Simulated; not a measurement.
Molecular dynamics on a 2×2×1 supercell (16 atoms) of GePbS₂ (ordering on rocksalt), relaxed with r2SCAN. Forces come from PBEsol: a Nosé-Hoover thermostat at fixed volume, 200 K, steps of 1.5 fs. Spin polarisation is off, nuclei are classical, and the run is far too short for thermal averages. The structure comes from a prototype and may be hypothetical.

```yaml
crystal:
  lattice:
    - [8.099921274, 0.0, 0.0]
    - [0.0, 8.099921274, 0.0]
    - [0.0, 0.0, 5.7341580393]
  atoms:
    - { symbol: Ge, position: [0.0, 0.0, 0.0] }
    - { symbol: S, position: [0.0, 0.0, 0.5] }
    - { symbol: Pb, position: [0.25, 0.25, 0.5] }
    - { symbol: S, position: [0.25, 0.25, 0.0] }
    - { symbol: Ge, position: [0.0, 0.5, 0.0] }
    - { symbol: S, position: [0.0, 0.5, 0.5] }
    - { symbol: Pb, position: [0.25, 0.75, 0.5] }
    - { symbol: S, position: [0.25, 0.75, 0.0] }
    - { symbol: Ge, position: [0.5, 0.0, 0.0] }
    - { symbol: S, position: [0.5, 0.0, 0.5] }
    - { symbol: Pb, position: [0.75, 0.25, 0.5] }
    - { symbol: S, position: [0.75, 0.25, 0.0] }
    - { symbol: Ge, position: [0.5, 0.5, 0.0] }
    - { symbol: S, position: [0.5, 0.5, 0.5] }
    - { symbol: Pb, position: [0.75, 0.75, 0.5] }
    - { symbol: S, position: [0.75, 0.75, 0.0] }
kpoints:
  mp_grid: { grid: [2, 2, 2] }
hamiltonian:
  xc: pbesol
scf:
  occupations: { method: fermi_dirac, width: 0.02 }
md:
  ensemble: nvt_nose_hoover
  temperature: 200
  timestep: 1.5
  n_steps: 40
  initial_velocities: maxwell_boltzmann
  seed: 9692
```

Command: `dft run input.yaml --threads 4 --pin off --max-ram 3686MiB --backend cpu --events-out ev --progress --plain --runs-dir out`. It took 110 s on 4 threads of Arm Neoverse V1 (shared host), load about 0.5 per core; peak host memory 1.3 GiB.

| step | t (fs) | T (K) | free energy F from step 0 (meV/atom) | kinetic energy (meV/atom) | largest force (eV/Å) |
| --- | --- | --- | --- | --- | --- |
| 0 | 0 | 200 | 0.0 | 24.2 | 0.00 |
| 1 | 1.5 | 200 | 0.0 | 24.2 | 0.03 |
| 2 | 3 | 200 | 0.0 | 24.2 | 0.06 |
| 3 | 4.5 | 199 | 0.1 | 24.1 | 0.09 |
| 4 | 6 | 199 | 0.2 | 24.1 | 0.12 |
| 5 | 7.5 | 198 | 0.3 | 24.0 | 0.15 |
| 6 | 9 | 197 | 0.3 | 23.9 | 0.18 |
| 7 | 10.5 | 196 | 0.5 | 23.8 | 0.21 |
| 8 | 12 | 195 | 0.6 | 23.7 | 0.25 |
| 9 | 13.5 | 194 | 0.7 | 23.6 | 0.28 |
| 10 | 15 | 193 | 0.8 | 23.4 | 0.31 |
| 11 | 16.5 | 193 | 0.9 | 23.3 | 0.35 |
| 12 | 18 | 192 | 1.0 | 23.3 | 0.38 |
| 13 | 19.5 | 192 | 1.0 | 23.2 | 0.42 |
| 14 | 21 | 191 | 1.1 | 23.2 | 0.45 |
| 15 | 22.5 | 191 | 1.1 | 23.2 | 0.49 |
| 16 | 24 | 192 | 1.0 | 23.3 | 0.53 |
| 17 | 25.5 | 193 | 0.9 | 23.4 | 0.56 |
| 18 | 27 | 194 | 0.7 | 23.5 | 0.60 |
| 19 | 28.5 | 196 | 0.5 | 23.8 | 0.64 |
| 20 | 30 | 199 | 0.2 | 24.1 | 0.68 |
| 21 | 31.5 | 202 | -0.3 | 24.5 | 0.72 |
| 22 | 33 | 207 | -0.8 | 25.1 | 0.75 |
| 23 | 34.5 | 212 | -1.4 | 25.7 | 0.79 |
| 24 | 36 | 218 | -2.1 | 26.4 | 0.83 |
| 25 | 37.5 | 225 | -3.0 | 27.3 | 0.86 |
| 26 | 39 | 234 | -4.0 | 28.3 | 0.90 |
| 27 | 40.5 | 243 | -5.1 | 29.5 | 0.93 |
| 28 | 42 | 254 | -6.4 | 30.7 | 0.96 |
| 29 | 43.5 | 265 | -7.9 | 32.2 | 0.98 |
| 30 | 45 | 279 | -9.5 | 33.8 | 1.00 |
| 31 | 46.5 | 293 | -11.2 | 35.5 | 1.02 |
| 32 | 48 | 308 | -13.1 | 37.4 | 1.03 |
| 33 | 49.5 | 325 | -15.2 | 39.4 | 1.04 |
| 34 | 51 | 342 | -17.3 | 41.5 | 1.04 |
| 35 | 52.5 | 361 | -19.7 | 43.7 | 1.06 |
| 36 | 54 | 380 | -22.1 | 46.1 | 1.09 |
| 37 | 55.5 | 400 | -24.6 | 48.5 | 1.11 |
| 38 | 57 | 420 | -27.2 | 50.9 | 1.13 |
| 39 | 58.5 | 440 | -29.8 | 53.3 | 1.14 |
| 40 | 60 | 459 | -32.3 | 55.7 | 1.14 |

The temperature starts at 200 K, is lowest at step 14 (191 K, 21 fs) and ends at 459 K. The free energy ends below that of the starting lattice, which is therefore no minimum: the cell is distorting and heats up. By the last step the atoms have moved 0.20 Å in the root mean square, the drift of the whole cell taken out, 0.38 Å at most.

Positions (Å) and forces (eV/Å) at step 40:
```
Ge   0.124  -0.065   0.125     0.285   0.247   0.173
S    0.012   0.050   2.880     0.097  -0.333  -0.491
Pb   2.017   2.025   2.924     0.124   0.008  -0.093
S    2.190   1.931  -0.038    -0.217  -0.143   0.039
Ge  -0.087   4.206  -0.074     0.042  -0.178   1.129
S   -0.029   3.976   2.460     0.004   0.187  -0.637
Pb   1.996   6.044   2.827     0.169  -0.044   0.062
S    1.689   6.225  -0.025    -0.193   0.072   0.017
Ge   4.154  -0.064   0.046    -0.138   0.546   0.298
S    4.071  -0.116   2.818    -0.152   0.246  -0.425
Pb   6.071   1.964   2.864    -0.089   0.039   0.055
S    5.917   2.223  -0.037    -0.425   0.336  -0.182
Ge   4.163   4.060   0.080     0.153  -0.642   0.557
S    4.035   4.067   2.569     0.169  -0.004  -0.387
Pb   6.102   6.114   2.913     0.096  -0.282   0.050
S    5.934   6.206   0.055     0.077  -0.056  -0.165
```
